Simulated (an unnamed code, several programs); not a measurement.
An ordered 6-atom cell of CaCd2O3 on the rocksalt lattice (I4/mmm), relaxed with r2SCAN in the unnamed code (plane waves, PAW): space group I4/mmm (No. 139), tetragonal; conventional cell a = 3.356 Å, c = 14.112 Å, 13.25 Å³ an atom. Ca has 6 O at 2.37 Å; O has 5 Cd at 2.32–2.37 Å and 1 Ca at 2.37 Å; Cd has 6 O at 2.32–2.37 Å; O has 2 Cd at 2.37 Å and 4 Ca at 2.37 Å. The cell was then scaled with its shape and fractional coordinates held, which makes it stiffer than a relaxed compression. These are computed values for a spin-unpolarised cell that may be hypothetical; none is a measurement.

| V (Å³/atom) | E (meV/atom) |
| --- | --- |
| 12.453 | 22.78 |
| 13.248 | 0.00 |
| 13.645 | 4.81 |
| 14.043 | 18.23 |

Question: Pass a cubic E = c₀ + c₁u + c₂u² + c₃u³, with u = V − 13.347 Å³, through these points.

Answer: c₀ = 0.31, c₁ = +6.226, c₂ = 31.130, c₃ = -4.4212 (meV and Å³).

Question: Where is the minimum, and what bulk modulus follows?

Answer: dE/du = 0 at u = -0.098, so V₀ = 13.25 Å³. B = V₀ d²E/dV² = 13.25 × (2c₂ + 6c₃u) = 13.25 × 64.859 = 859 meV/Å³, and 1 meV/Å³ is 0.16022 GPa: 138 GPa. A third-order Birch-Murnaghan fit to all five points gives 13.25 Å³ and 136 GPa.

Question: Predict the energy and the pressure at the withheld volume, 12.850 Å³.

Answer: With u = -0.497: E ≈ 5.45 meV and P = −dE/dV ≈ +4.49 GPa. The run gives 5.36 meV and, from its stress, +4.46 GPa.

Run times: 5 of the runs behind this (r2SCAN single point; inputs of 6 atoms) needed 12 to 15 s of wall time each (median 13 s), on 2 threads of Arm Neoverse V2. Launch command: `dft run input.yaml --threads 2 --pin off --max-ram 3686MiB --backend cpu --events-out ev --progress --plain --runs-dir out`. The hosts were shared, so the times are rough. The unnamed code was a development build.
